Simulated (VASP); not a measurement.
## YP in VASP 6.6.1, relaxation

INCAR

```
GGA = PS
LREAL = .FALSE.
ISIF = 3
NELM = 77
EDIFFG = -5E-3
IBRION = 2
LASPH = .TRUE.
EDIFF = 0.001
NBANDS = 10
NELMIN = 4
NSW = 40
LWAVE = .FALSE.
PREC = Accurate
ISMEAR = -1
ENCUT = 600
LCHARG = .FALSE.
SIGMA = 0.02
```

KPOINTS

```
KPOINTS created by Atomic Simulation Environment
0
Gamma
8 8 8
0 0 0
```

POSCAR

```
Y  P
 1.0000000000000000
     0.0000000000000000    2.8366624928444768    2.8366624928444768
     2.8366624928444768    0.0000000000000000    2.8366624928444768
     2.8366624928444768    2.8366624928444768    0.0000000000000000
 Y   P
   1   1
Cartesian
 -0.0000000000000000  0.0000000000000000 -0.0000000000000000
  2.8366624928444764  2.8366624928444764  2.8366624928444764
```

The recommended PBE PAW datasets give the neutral cell 16 valence electrons.

Command

```
mpirun -np 1 vasp_std
```

Task: How does this run end, and what does it give?

Result: It converged. Results: relaxed cell vector lengths 3.962, 3.962, 3.962 Å; relaxed cell volume 43.99 Å³.

OSZICAR

```
N       E                     dE             d eps       ncg     rms          rms(c)
DAV:   1     0.523712676997E+02    0.52371E+02   -0.88975E+03   580   0.167E+03
DAV:   2    -0.135275264124E+02   -0.65899E+02   -0.62378E+02   724   0.245E+02
DAV:   3    -0.169182887312E+02   -0.33908E+01   -0.32760E+01   792   0.441E+01
DAV:   4    -0.170930130526E+02   -0.17472E+00   -0.17344E+00   816   0.992E+00
DAV:   5    -0.170968502158E+02   -0.38372E-02   -0.38363E-02   780   0.132E+00    0.287E+01
DAV:   6    -0.159848553889E+02    0.11120E+01   -0.31578E+00   650   0.109E+01    0.212E+01
DAV:   7    -0.159393747619E+02    0.45481E-01   -0.94756E-01   884   0.648E+00    0.801E+00
DAV:   8    -0.159262831705E+02    0.13092E-01   -0.16470E-01   666   0.277E+00    0.536E-01
DAV:   9    -0.159247116738E+02    0.15715E-02   -0.14884E-02   708   0.806E-01    0.198E-01
DAV:  10    -0.159246426300E+02    0.69044E-04   -0.61524E-04   440   0.307E-01
...
DAV:   2    -0.159419846788E+02    0.17229E-04   -0.81277E-05   296   0.960E-02    0.226E-02
DAV:   3    -0.159419736507E+02    0.11028E-04   -0.35665E-05   296   0.626E-02    0.249E-02
DAV:   4    -0.159419745408E+02   -0.89016E-06   -0.10571E-05   296   0.219E-02
   7 F= -.15941975E+02 E0= -.15941649E+02  d E =-.173319E-01
       N       E                     dE             d eps       ncg     rms          rms(c)
DAV:   1    -0.159420341247E+02   -0.60474E-04   -0.13794E-03   514   0.353E-01    0.648E-02
DAV:   2    -0.159419888921E+02    0.45233E-04   -0.12603E-04   296   0.127E-01    0.375E-02
DAV:   3    -0.159419707956E+02    0.18096E-04   -0.72740E-05   296   0.855E-02    0.334E-02
DAV:   4    -0.159419730664E+02   -0.22708E-05   -0.25091E-05   296   0.404E-02
   8 F= -.15941973E+02 E0= -.15941648E+02  d E =0.147446E-05
```

```json
{"ionic step": "1", "ΔE (meV/atom)": "0.0", "volume (Å³)": "45.65", "largest force (eV/Å)": "0.000", "pressure (GPa)": "-3.16", "electronic steps": "10"}
{"ionic step": "2", "ΔE (meV/atom)": "-3.3", "volume (Å³)": "42.74", "largest force (eV/Å)": "0.000", "pressure (GPa)": "2.94", "electronic steps": "6"}
{"ionic step": "3", "ΔE (meV/atom)": "-8.6", "volume (Å³)": "44.08", "largest force (eV/Å)": "0.000", "pressure (GPa)": "-0.21", "electronic steps": "6"}
{"ionic step": "4", "ΔE (meV/atom)": "-8.7", "volume (Å³)": "43.99", "largest force (eV/Å)": "0.000", "pressure (GPa)": "-0.12", "electronic steps": "4"}
{"ionic step": "5", "ΔE (meV/atom)": "-8.6", "volume (Å³)": "43.87", "largest force (eV/Å)": "0.000", "pressure (GPa)": "0.09", "electronic steps": "4"}
{"ionic step": "6", "ΔE (meV/atom)": "-8.7", "volume (Å³)": "43.92", "largest force (eV/Å)": "0.000", "pressure (GPa)": "0.18", "electronic steps": "4"}
{"ionic step": "7", "ΔE (meV/atom)": "-8.7", "volume (Å³)": "43.95", "largest force (eV/Å)": "0.000", "pressure (GPa)": "0.05", "electronic steps": "4"}
{"ionic step": "8", "ΔE (meV/atom)": "-8.7", "volume (Å³)": "43.99", "largest force (eV/Å)": "0.000", "pressure (GPa)": "0.00", "electronic steps": "4"}
```

On sound settings the PBEsol relaxation ends at 43.98 Å³.

The VASP run behind this (2 atoms in its input) took 52 s of wall time on one MPI rank of Intel Xeon Platinum 8488C. The host was shared, so the time is rough.
